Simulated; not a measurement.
Theory: DFT PBE, scalar-relativistic, plane waves, PAW. Settings: cutoff 420 eV, Γ-centred meshes spaced at most about 0.3 Å⁻¹, and about 0.25 Å⁻¹ or finer for metals (2π included), Gaussian smearing. No spin polarisation.

These are static total energies at zero pressure.

Compare these two cells of Bi3SbO3, each relaxed at this level.

A.

```
CELL_PARAMETERS angstrom
4.28100 0.00000 0.00000
0.00000 7.60470 0.00000
-0.40670 0.00000 9.42858
ATOMIC_POSITIONS crystal
Sb 0.01569 0.27961 0.70111
Sb 0.01569 0.72039 0.70111
Bi 0.54539 0.00000 0.00992
Bi 0.56363 0.50000 0.00105
Bi 0.00885 0.24646 0.27115
Bi 0.00885 0.75354 0.27115
Bi 0.63188 0.00000 0.54168
Bi 0.59579 0.50000 0.50422
O 0.52716 0.23348 0.16266
O 0.52716 0.76651 0.16266
O 0.01493 0.00000 0.11929
O 0.99763 0.50000 0.13532
O 0.77416 0.72949 0.88210
O 0.77416 0.27051 0.88210
```

B.

```
CELL_PARAMETERS angstrom
7.11310 0.00000 0.00000
-2.68364 6.68140 0.00000
-0.67954 -0.84052 7.13495
ATOMIC_POSITIONS crystal
Sb 0.98396 0.97669 0.00835
Sb 0.51098 0.49542 0.44296
Bi 0.43129 0.88024 0.84901
Bi 0.91226 0.41489 0.86508
Bi 0.82679 0.00086 0.44068
Bi 0.36364 0.93956 0.42956
Bi 0.45878 0.32406 0.90764
Bi 0.93180 0.43487 0.30130
O 0.78714 0.01952 0.81407
O 0.77189 0.82208 0.15700
O 0.04523 0.75769 0.87409
O 0.54714 0.32834 0.22950
O 0.28731 0.57146 0.33663
O 0.36177 0.25433 0.56412
```

Question: Which form is favoured at zero pressure, and by what margin per atom?

Answer: A is lower, by 11 meV/atom. A has space group Pm (No. 6), 21.9 Å³/atom and no gap on its mesh; B has space group P1 (No. 1), 24.2 Å³/atom and a gap of 0.77 eV. The shortest distance is 2.04 Å (Sb–O) in A and 1.97 Å (Sb–O) in B. The denser one is the lower, and pressure would at first widen the difference. In A, Sb is surrounded by 1 O at 2.04 Å and 2 Bi at 3.03–3.04 Å; around Bi on a site of symmetry m lie 3 O at 2.22–2.29 Å and 3 O at 2.53–2.60 Å; O on a site of symmetry 1 has 2 Bi at 2.26–2.29 Å, 2 Bi at 2.49–2.55 Å and 4 O at 2.78–2.91 Å; 7 more sites not described. In B, Sb on its first site has 3 O at 1.97–2.01 Å; around Bi on its first site lie 1 O at 2.40 Å and 1 O at 2.58 Å; O on its first site is surrounded by 1 Sb at 2.01 Å, 1 Bi at 2.40 Å and 2 Bi at 2.63–2.73 Å; 11 more sites not described. Origin: A and B, each invented, then shaken at random and relaxed again.

The k mesh leaves some 4 meV/atom of noise in the energy of each metallic cell. Spin–orbit coupling, which can matter for Bi and Sb, is left out. Kohn–Sham gaps at this level usually fall short of measured ones. The missing spin–orbit coupling can work the other way here. Cells relaxed within their symmetry can be saddle points.
